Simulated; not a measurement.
Ligand exchange: B(CH3)2(OH) + C3H8O2 → B(CH3)(OH)2 + C4H10O

Species: B(CH3)2(OH), singlet; C3H8O2 (1,3-propanediol) `OCCCO`, singlet; B(CH3)(OH)2 (methylboronic acid), singlet; C4H10O (1-butanol) `CCCCO`, singlet. The partners trade CH3 for OH: B–CH3 and C–OH bonds give way to B–OH and C–CH3.

Shapes, held fixed at every level: PBE0-D4/def2-TZVP. Flexible molecules stand in one conformer, not always the lowest. Programs: an electronic-structure code. The zero-point and thermal change to 298 K, harmonic and unscaled (PBE0-D4/def2-TZVP), is +2.9 kJ/mol.

Problem. Estimate ΔH(298 K) of this reaction.

Solution. The highest level, CCSD(T)/CBS estimate, gives ΔH(298 K) = -160.3 kJ/mol; the levels span -173.6 to -154.0. The column of differences is taken from that level and isn't an error. No measured value is set beside it here. The CBS estimate extrapolates MP2 from def2-TZVPP and def2-QZVPP and adds CCSD(T) − MP2 in the triple-zeta set, cores frozen. Core time is wall time times threads, on shared x86 and Arm servers, and rough.

| level | kind | ΔH(298 K) (kJ/mol) | less CCSD(T)/CBS estimate | core time (sum over the molecules) |
| --- | --- | --- | --- | --- |
| HF/def2-SVP | Hartree–Fock | -165.4 | -5.1 | – |
| B3LYP-D4/def2-TZVPP | global hybrid | -156.1 | +4.2 | 62 s |
| BHLYP-D4/def2-TZVPP | global hybrid | -160.7 | -0.4 | 40 s |
| wB97X-V/def2-TZVPP | range-separated hybrid | -154.0 | +6.3 | 1.7 min |
| B2PLYP/def2-TZVPP | double hybrid | -160.0 | +0.3 | 77 s |
| MP2/def2-SVP | perturbation theory | -173.6 | -13.3 | – |
| CCSD(T)/CBS estimate | coupled cluster or CI | -160.3 | 0.0 | 89 min |

Cost: 24 of the runs behind this (inputs of 9 to 15 atoms) took 3.2 s to 3.7 min of wall time each (median 6.5 s), on 2 to 4 threads of Arm Neoverse V1 (where recorded). For example: BHLYP-D4/def2-TZVPP single point (4 runs), 3.2 to 3.5 s each; PBE0-D4/def2-TZVP vibrational analysis (4 runs), 2.9 to 3.7 min each. This isn't a like-for-like benchmark. Some hosts were shared with other jobs. The program was a development build.
